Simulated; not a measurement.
**CaP3: from a trial structure to a relaxed crystal**

The calculation used DFT PBE, scalar-relativistic, plane waves, PAW. Cutoff 420 eV, Γ-centred k mesh, Gaussian smearing, no spin polarisation in the final step.

The start puts CaP3 on the Cu3Au (L1_2) structure type (Pm-3m, No. 221), with Ca in place of Au, P in place of Cu, at a guessed volume.

```
Ca P
1.0
     4.31475    0.00000    0.00000
     0.00000    4.31475    0.00000
     0.00000    0.00000    4.31475
Ca P
1 3
Direct
  0.00000 0.00000 0.00000
  0.00000 0.50000 0.50000
  0.50000 0.00000 0.50000
  0.50000 0.50000 0.00000
```

Cell and atoms relax at zero pressure; the relaxation can't lower the symmetry of the start. After a coarse first stage the cell is made exact in the group found at 0.06 Å.

Formation energies are uncorrected and refer to the elements' standard structures at the same level.

Q: What does it relax into?

A: It keeps Pm-3m (No. 221). The result has the Cu3Au (L1_2) structure. Conventional cell: a = 4.134 Å. Ca has 12 P at 2.92 Å; around P lie 4 Ca at 2.92 Å and 8 P at 2.92 Å.

```xyz
4
Lattice="4.1335 0.0000 0.0000 0.0000 4.1335 0.0000 0.0000 0.0000 4.1335" Properties=species:S:1:pos:R:3 pbc="T T T"
Ca    0.0000    0.0000    0.0000
P     0.0000    2.0668    2.0668
P     2.0668    0.0000    2.0668
P     2.0668    2.0668    0.0000
```

Q: What are its volume, energy, density and gap?

A: The volume per atom is 17.66 Å³ and the density is 3.13 g/cm³. The energy over the elements is -0.10 eV/atom and the gap on the 12×12×12 mesh is 0 eV (a metal).

The final run used a 12×12×12 mesh on its 4-atom cell and 0.10 eV smearing. For metals, differences of a few meV/atom aren't resolved. A structure relaxed within its symmetry needn't be a true minimum. The steps took roughly 16 core-seconds in all.

Cost: 3 runs of about 0.26 core-minutes in all, on Intel Xeon 6975P-C (Granite Rapids) (shared hosts).